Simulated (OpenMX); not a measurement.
Runs of OpenMX 3.8.5 on ZrAs. Symmetry: P6/mmm, No. 191, hexagonal system. The conventional cell has a = 3.104 Å, b = 3.104 Å, c = 5.401 Å, α = 90.00°, β = 90.00°, γ = 120.00°. Around Zr (site symmetry 6/mmm) lie 2 As at 2.70 Å and 6 Zr at 3.10 Å. As (site symmetry 6/mmm) is surrounded by 2 Zr at 2.70 Å and 6 As at 3.10 Å. The cell was built by a generator and needn't be a form met in nature.

| level | gap on the mesh (eV) | pressure (GPa) |
| --- | --- | --- |
| PBE+D3 | none | -1.7 |
| PBE | none | (a) |
| PBE+D4 | none | -1.3 |
| PBE+D3(BJ) | none | -2.7 |

Alike in all rows: task single point; potentials or basis OpenMX 2013 PBE set, Zr7.0-s3p2d2, As7.0-s3p2d2, grid cutoff 500 Ry; no spin polarisation; cell as given; k mesh 7 × 7 × 5; smearing fermi-dirac 0.05 eV.

Q: Estimate the missing entries.

A: (a) 0.7.

Caveats: the basis of atomic orbitals isn't converged, which shifts pressures, moduli and gaps; pairwise dispersion overbinds metals, which lowers pressure and volume (some runs).

A k mesh can miss the band edges, and the runs leave out spin-orbit coupling on As, Zr.

A gap of «none» marks a metal or a gap under the smearing width.

Wall-clock times with 2 atoms in the input: PBE+D3 single point, 75 s; PBE+D3(BJ) single point, 75 s; PBE single point, 76 s; PBE+D4 single point, 76 s. They ran on one thread of Arm Neoverse V1. The times give a sense of scale, and aren't a controlled comparison. The hosts were shared with other jobs, which can slow a run.
